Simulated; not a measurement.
Theory: DFT PBE, scalar-relativistic, plane waves, PAW. Settings: cutoff 420 eV, Γ-centred meshes spaced at most about 0.3 Å⁻¹, and about 0.25 Å⁻¹ or finer for metals (2π included), Gaussian smearing. No spin polarisation.

These are static total energies at zero pressure. Both are relaxed sheets, periodic along a and b.

Two forms of Y were relaxed alike.

A.

```cif
data_structure
_symmetry_space_group_name_H-M 'P 1'
_symmetry_Int_Tables_number 1
_cell_length_a 3.4019
_cell_length_b 3.4019
_cell_length_c 23.8000
_cell_angle_alpha 90.000
_cell_angle_beta 90.000
_cell_angle_gamma 119.930
_cell_volume 238.70
loop_
_atom_site_label
_atom_site_type_symbol
_atom_site_fract_x
_atom_site_fract_y
_atom_site_fract_z
_atom_site_occupancy
Y1 Y 0.50000 0.50000 0.29412 1
```

B.

```cif
data_structure
_symmetry_space_group_name_H-M 'P 1'
_symmetry_Int_Tables_number 1
_cell_length_a 3.2099
_cell_length_b 3.2099
_cell_length_c 30.5671
_cell_angle_alpha 90.000
_cell_angle_beta 90.000
_cell_angle_gamma 90.000
_cell_volume 314.95
loop_
_atom_site_label
_atom_site_type_symbol
_atom_site_fract_x
_atom_site_fract_y
_atom_site_fract_z
_atom_site_occupancy
Y1 Y 0.50000 0.50000 0.33428 1
Y2 Y 0.50000 0.50000 0.22187 1
```

**Question.** Which is lower in energy, and by how much?

**Answer.** B is lower, by 0.37 eV/atom. A has layer group p6/mmm (No. 80), 10.0 Å²/atom and no gap on its mesh; B has layer group p4/mmm (No. 61), 5.2 Å²/atom and no gap. Counting all near atoms (those within 1.25 times the shortest distance at each site), A has Y 6 and B has Y 5. In A, Y at height 0.00 Å has 6 Y at 3.40–3.41 Å. In B, Y at height 3.44 Å has 5 Y at 3.21–3.44 Å. Both come from invented guesses.

Cells relaxed within their symmetry can be saddle points.
